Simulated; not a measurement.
The calculation used DFT PBE, scalar-relativistic, plane waves, PAW, and for the lanthanide a 4f-in-core norm-conserving potential. All cells share a 690 eV cutoff and Γ-centred k meshes spaced about 0.3 Å⁻¹ or finer (0.25 for metals, 2π included). No spin polarisation.

These are static total energies at zero pressure.

Compare these two cells of Ho₂Sb₂N, each relaxed at this level.

A.

```xyz
5
Lattice="3.4553 0.0000 0.0000 -1.7277 2.9924 0.0000 0.0000 0.0000 11.6541" Properties=species:S:1:pos:R:3 pbc="T T T"
Ho    0.0000    1.9949    4.4931
Ho    1.7277    0.9975    7.1610
Sb    0.0000    1.9949    9.7145
Sb    1.7277    0.9975    1.9396
N     0.0000    0.0000    5.8270
```

B.

```xyz
5
Lattice="3.2482 0.0000 0.0000 0.0000 4.9649 4.8145 0.0000 -4.9649 4.8145" Properties=species:S:1:pos:R:3 pbc="T T T"
Ho    1.6241    1.5454    2.3661
Ho    1.6241   -1.5454    2.3661
Sb    0.0000   -3.4586    4.3608
Sb    0.0000    3.4586    4.3608
N     0.0000    0.0000    2.6575
```

Problem. Which form is favoured at zero pressure, and by what margin per atom?

Solution. A is lower, by 160 meV/atom. A has space group P-3m1 (No. 164), 24.1 Å³/atom and no gap on its mesh; B has space group Amm2 (No. 38), 31.1 Å³/atom and no gap. Counting N or Sb atoms around Ho (for each partner element, those within 1.25 times its shortest distance or 1.15 times the sum of covalent radii, where it is the nearest in units of that sum or under 1.3), A and B both have Ho 6. B holds Sb–Sb pairs (shortest 3.01 Å); in A the shortest Sb–Sb distance is 3.46 Å. Both come from trial cells of a structure search.

Spin–orbit coupling, which can matter for Sb, is left out. Cells relaxed within their symmetry can be saddle points.

The lanthanide is trivalent by construction, without f bands, f moments or other valences.

Time and hardware: of two of the runs behind this (PBE cell relaxation; inputs of 5 atoms), the shorter took 4.2 min of wall time and the longer 12 min, on one thread of Arm Neoverse V1. Launch command: `dft run input.yaml --threads 1 --pin off --max-ram 2816MiB --backend cpu --events-out ev --progress --plain --runs-dir out`. The hosts were shared, and the program was a development build.
